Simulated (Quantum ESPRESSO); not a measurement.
# In3Hg2 (P-3m1) in Quantum ESPRESSO: reference runs

How does In3Hg2 come out in PBE? The cell is run as given.

Program: Quantum ESPRESSO 7.5. These are calculated values, not measurements. Logs are shortened: lines on timing, memory, paths and dates and some standing lists are left out, and cuts for length are marked.

## 1. Starting point

Symmetry: P-3m1, No. 164, trigonal system. The conventional cell has a = 4.981 Å, b = 4.981 Å, c = 6.077 Å, α = 90.00°, β = 90.00°, γ = 120.00°. In (site symmetry -3m) has 6 Hg at 3.04 Å as nearest neighbours. In (site symmetry 3m) has 5 Hg at 2.98 to 3.10 Å and 3 In at 3.41 Å as nearest neighbours. Hg (site symmetry 3m) has 8 In at 2.98 to 3.10 Å as nearest neighbours.

The cell was built by a generator and needn't be a form met in nature.

## 2. Single point, PBE

Contents of pw.in:

```
&CONTROL
  calculation = 'scf'
  prefix = 'pwscf'
  outdir = './tmp'
  pseudo_dir = './pseudo'
  tprnfor = .true.
  tstress = .true.
  disk_io = 'nowf'
/
&SYSTEM
  ibrav = 0
  nat = 5
  ntyp = 2
  ecutwfc = 60
  ecutrho = 440
  nbnd = 52
  occupations = 'smearing'
  smearing = 'fd'
  degauss = 0.00367493
/
&ELECTRONS
  conv_thr = 1d-09
  electron_maxstep = 120
  mixing_beta = 0.5
/
ATOMIC_SPECIES
In   114.8180 In.pbe-dn-rrkjus_psl.0.2.2.UPF
Hg   200.5920 Hg_ONCV_PBE-1.0.oncvpsp.upf
CELL_PARAMETERS angstrom
   4.9808530500    0.0000000000    0.0000000000
  -2.4904265300    4.3135452700    0.0000000000
   0.0000000000    0.0000000000    6.0773681600
ATOMIC_POSITIONS crystal
In     0.0000000000    0.0000000000    0.0000000000
In     0.3333333300    0.6666666700    0.3499253400
In     0.6666666700    0.3333333300    0.6500746600
Hg     0.3333333300    0.6666666700    0.8395121100
Hg     0.6666666700    0.3333333300    0.1604878900
K_POINTS automatic
6 6 5 0 0 0
```

Potentials or basis: SSSP 1.3 efficiency PBE.

Launch:

```
OMP_NUM_THREADS=1 pw.x -in pw.in > pw.out
```

pw.out:

```text
This program is part of the open-source Quantum ESPRESSO suite
     for quantum simulation of materials; please cite
         "P. Giannozzi et al., J. Phys.:Condens. Matter 21 395502 (2009);
         "P. Giannozzi et al., J. Phys.:Condens. Matter 29 465901 (2017);
         "P. Giannozzi et al., J. Chem. Phys. 152 154105 (2020);
     in publications or presentations arising from this work. More details at

     file In.pbe-dn-rrkjus_psl.0.2.2.UPF: wavefunction(s)  5S renormalized
     Message from routine setup:
     using ibrav=0 with symmetry is DISCOURAGED, use correct ibrav instead

     G-vector sticks info
     --------------------
     sticks:   dense  smooth     PW     G-vecs:    dense   smooth      PW
     Sum        2689    1483    421               137405    55299    8347

     Using Slab Decomposition

     bravais-lattice index     =            0
     lattice parameter (alat)  =       9.4124  a.u.
     unit-cell volume          =     881.1508 (a.u.)^3
     number of atoms/cell      =            5
     number of atomic types    =            2
     number of electrons       =        79.00
     number of Kohn-Sham states=           52
     kinetic-energy cutoff     =      60.0000  Ry
     charge density cutoff     =     440.0000  Ry
     scf convergence threshold =      1.0E-09
     mixing beta               =       0.5000
     number of iterations used =            8  plain     mixing
     Exchange-correlation= PBE
                           (   1   4   3   4   0   0   0)

     celldm(1)=   9.412448  celldm(2)=   0.000000  celldm(3)=   0.000000
     celldm(4)=   0.000000  celldm(5)=   0.000000  celldm(6)=   0.000000

     crystal axes: (cart. coord. in units of alat)
               a(1) = (   1.000000   0.000000   0.000000 )
               a(2) = (  -0.500000   0.866025   0.000000 )
               a(3) = (   0.000000   0.000000   1.220146 )

     reciprocal axes: (cart. coord. in units 2 pi/alat)
               b(1) = (  1.000000  0.577350 -0.000000 )
               b(2) = (  0.000000  1.154701  0.000000 )
               b(3) = (  0.000000 -0.000000  0.819574 )

     PseudoPot. # 1 for In read from file:
     In.pbe-dn-rrkjus_psl.0.2.2.UPF
     Pseudo is Ultrasoft + core correction, Zval = 13.0
     Generated using "atomic" code by A. Dal Corso  v.5.0.99 svn rev. 10869
     Using radial grid of 1241 points,  6 beta functions with:
                l(1) =   0
                l(2) =   0
                l(3) =   1
                l(4) =   1
                l(5) =   2
                l(6) =   2
     Q(r) pseudized with 0 coefficients

     PseudoPot. # 2 for Hg read from file:
     Hg_ONCV_PBE-1.0.oncvpsp.upf
     Pseudo is Norm-conserving, Zval = 20.0
     Generated using ONCVPSP code by D. R. Hamann
[... 55 lines left out ...]
     Dense  grid:   137405 G-vectors     FFT dimensions: (  64,  64,  80)

     Smooth grid:    55299 G-vectors     FFT dimensions: (  48,  48,  60)

     Initial potential from superposition of free atoms

     starting charge      78.9887, renormalised to      79.0000
     Starting wfcs are   47 randomized atomic wfcs +    5 random wfcs

     Self-consistent Calculation

     iteration #  1     ecut=    60.00 Ry     beta= 0.50
     Davidson diagonalization with overlap
     ethr =  1.00E-02,  avg # of iterations =  6.4

     Threshold (ethr) on eigenvalues was too large:
     Diagonalizing with lowered threshold

     Davidson diagonalization with overlap
     ethr =  1.02E-04,  avg # of iterations =  7.6

     total energy              =   -1054.75306985 Ry
     estimated scf accuracy    <       0.08757113 Ry
[... 12 lines left out ...]
     total energy              =   -1054.77909368 Ry
     estimated scf accuracy    <       0.00207775 Ry

     iteration #  4     ecut=    60.00 Ry     beta= 0.50
     Davidson diagonalization with overlap
     c_bands:  1 eigenvalues not converged
     ethr =  2.63E-06,  avg # of iterations =  7.7

     total energy              =   -1054.77959565 Ry
     estimated scf accuracy    <       0.00051251 Ry

     iteration #  5     ecut=    60.00 Ry     beta= 0.50
     Davidson diagonalization with overlap
     ethr =  6.49E-07,  avg # of iterations =  2.7
[... 32 lines left out ...]
     iteration # 10     ecut=    60.00 Ry     beta= 0.50
     Davidson diagonalization with overlap
     ethr =  3.05E-12,  avg # of iterations =  4.0

     End of self-consistent calculation

          k = 0.0000 0.0000 0.0000 (  6935 PWs)   bands (ev):

  -104.1541-104.1539 -52.4814 -52.4789 -52.4752 -52.4752 -52.4724 -52.4724
    -3.3769  -3.3769  -3.3082  -3.2809  -3.2809  -3.2695  -3.2563  -3.2563
    -3.1589  -3.1587  -3.1587  -3.1369  -3.1369  -3.0981  -3.0981   1.8249
     3.4769   3.7544   3.7544   3.8989   3.8989   3.9596   4.2240   4.2240
     4.4780   4.4780   6.9952   7.0160  10.1376  11.4943  11.4943  11.5275
    12.5818  12.5818  14.1518  14.3212  14.9032  14.9032  15.6123  16.2522
    16.2522  18.2177  18.2177  18.2179
[... 233 lines left out ...]
  -104.1540-104.1540 -52.4811 -52.4798 -52.4753 -52.4743 -52.4727 -52.4722
    -3.3318  -3.3244  -3.3013  -3.2747  -3.2667  -3.2304  -3.2299  -3.2251
    -3.2113  -3.1933  -3.1821  -3.1753  -3.1494  -3.1427  -3.0576   3.1374
     3.5939   3.7929   3.8382   3.8799   3.9088   4.0313   4.1534   4.1781
     4.4317   4.4613   5.0414   6.8754   8.1570   9.9426  10.3488  11.6422
    11.7902  13.0746  14.7559  15.6373  16.0414  16.6310  17.1536  17.7651
    18.1959  18.6203  19.4067  19.6215

          k =-0.1667 0.4811-0.1639 (  6914 PWs)   bands (ev):

  -104.1540-104.1540 -52.4809 -52.4801 -52.4754 -52.4739 -52.4729 -52.4721
    -3.3347  -3.3078  -3.2910  -3.2783  -3.2531  -3.2474  -3.2407  -3.2196
    -3.2178  -3.2028  -3.1963  -3.1750  -3.1620  -3.1400  -3.0662   3.2956
     3.4795   3.6945   3.8871   3.9442   4.0227   4.1067   4.1644   4.2374
     4.4136   4.5612   5.6615   6.7674   7.6387   8.6534  10.6071  11.0858
    11.8616  12.8506  14.1706  15.0116  15.7290  17.1549  17.9002  18.3298
    19.2494  19.8355  20.3248  20.5055

          k =-0.1667 0.4811-0.3278 (  6913 PWs)   bands (ev):

  -104.1540-104.1540 -52.4809 -52.4801 -52.4754 -52.4739 -52.4729 -52.4721
    -3.3267  -3.3130  -3.2863  -3.2715  -3.2559  -3.2376  -3.2262  -3.2234
    -3.2087  -3.2026  -3.1801  -3.1747  -3.1577  -3.1486  -3.0844   3.3787
     3.7122   3.7820   3.8739   3.8932   4.0127   4.0614   4.0979   4.1144
     4.4044   4.8013   5.5939   6.1642   7.3505   7.9091  10.1553  12.3482
    12.9270  14.2687  14.6840  15.4113  15.7636  16.8061  17.0183  17.9091
    18.2365  19.0448  19.9857  20.2589

     the Fermi energy is    11.6075 ev

!    total energy              =   -1054.77970155 Ry
     estimated scf accuracy    <          1.7E-10 Ry
     smearing contrib. (-TS)   =      -0.00132325 Ry
     internal energy E=F+TS    =   -1054.77837830 Ry

     The total energy is F=E-TS. E is the sum of the following terms:
     one-electron contribution =    -530.08097522 Ry
     hartree contribution      =     303.75572024 Ry
     xc contribution           =    -197.88075257 Ry
     ewald contribution        =    -630.57237075 Ry

     convergence has been achieved in  10 iterations

     Forces acting on atoms (cartesian axes, Ry/au):

     atom    1 type  1   force =     0.00000000   -0.00000000    0.00000000
     atom    2 type  1   force =     0.00000000    0.00000000    0.00258263
     atom    3 type  1   force =     0.00000000   -0.00000000   -0.00258263
     atom    4 type  2   force =    -0.00000000   -0.00000000   -0.01840698
     atom    5 type  2   force =     0.00000000    0.00000000    0.01840698

     Total force =     0.026286     Total SCF correction =     0.000100

     Computing stress (Cartesian axis) and pressure

          total   stress  (Ry/bohr**3)                   (kbar)     P=       43.13
   0.00025794   0.00000000   0.00000000           37.94        0.00        0.00
   0.00000000   0.00025794   0.00000000            0.00       37.94        0.00
   0.00000000   0.00000000   0.00036369            0.00        0.00       53.50

=------------------------------------------------------------------------------=
   JOB DONE.
=------------------------------------------------------------------------------=
```

Wall time 3.7 min (1 thread of Intel Xeon Platinum 8488C (Sapphire Rapids), shared host); peak memory 0.68 GiB.

Results:

```
Free energy            : -14351.0089 eV
Pressure               : 4.3 GPa
Largest force          : 0.473 eV/Å
Band gap on the k mesh : none (metal or under the smearing width)
```

Forces on the atoms (eV/Å):
```
In   0.000  0.000  0.000
In   0.000  0.000  0.066
In   0.000  0.000 -0.066
Hg   0.000  0.000 -0.473
Hg   0.000  0.000  0.473
```

Levels at points of the mesh, in eV from the Fermi level:
```
            k point  band 36  band 37  band 38  band 39  band 40  band 41  band 42  band 43
 (0.00, 0.00, 0.00)    -4.59    -1.47    -0.11    -0.11    -0.08     0.97     0.97     2.54
(0.00, -0.50, 0.00)    -3.22    -2.64    -2.49    -2.45    -2.14    -0.42     2.17     2.53
```

Spin-orbit coupling is left out, which matters for the levels of Hg.
